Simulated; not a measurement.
## ZnCdS₂ (ordering on zincblende) under strain

ZnCdS₂, ordered on the zincblende lattice (R3m) with 4 atoms a cell, relaxed with r2SCAN. It is trigonal, R3m (No. 160); conventional cell a = 3.967 Å, c = 19.698 Å, 22.37 Å³ an atom. Zn has 4 S at 2.32–2.40 Å; Cd has 4 S at 2.50–2.53 Å; S has 3 Zn at 2.40 Å and 1 Cd at 2.53 Å; S has 1 Zn at 2.32 Å and 3 Cd at 2.50 Å.

The axes x, y and z are those of this cell:
```xyz
4
Lattice="1.9836 1.1452 6.5659 -1.9836 1.1452 6.5659 0.0000 -2.2904 6.5659" Properties=species:S:1:pos:R:3 pbc="T T T"
Zn    1.9836    1.1452    6.5701
Cd    0.0000    0.0000    9.8094
S     0.0000    0.0000    7.2771
S     0.0000    0.0000   17.3804
```

Unstrained: With PBE the gap is 1.344 eV and direct, at Γ. r2SCAN gives a direct gap of 1.825 eV at Γ. Meshes: PBE 8×8×8, r2SCAN 8×8×8. Strains are changes of length per length. After each strain the atoms were relaxed again with r2SCAN within the symmetry that the strain leaves, so tilts or polar shifts that break it weren't tested; points keep the names that they have in the unstrained zone. (Calculated; spin-unpolarised; the phase may be known or hypothetical.)

Changes of the least gap in eV (an overlap counts as a negative gap):
```csv
strain,volume change (%),space group,PBE,r2SCAN,"energy rise, r2SCAN (meV/atom)"
"biaxial +2.39 % in x and y, z held",+4.8,R3m,-0.076,-0.082,11.4
```

Biaxial +2.39 % in x and y, z held. r2SCAN: the gap goes from 1.825 to 1.743 eV (-0.082 eV); with r2SCAN the top three valence levels at Γ, grouped 2+1 from the top over 184 meV, become 2+1 over 66 meV. Stress change with r2SCAN, compression positive: xx -3.23, yy -3.23, zz -1.87 GPa.

Spin-orbit coupling is left out.

The splittings at Γ are without spin-orbit coupling, which regroups them where it is of like size or larger.

Wall times with 4 atoms in the input: PBE single point, 5.4 s on 4 threads; PBE band structure, 24 s on 2 threads; r2SCAN single point (2 runs), 13 to 46 s each on 2 to 4 threads; r2SCAN relaxation, 77 s on 2 threads; PBE relaxation, 87 s on 2 threads. They ran on Arm Neoverse N1 (where recorded). Launch command of the longest: `dft run input.yaml --threads 2 --pin off --max-ram 2211MiB --backend cpu --events-out ev --progress --plain --runs-dir out`. This isn't a like-for-like benchmark. Some hosts were shared, so the times are rough. The program was a development build.
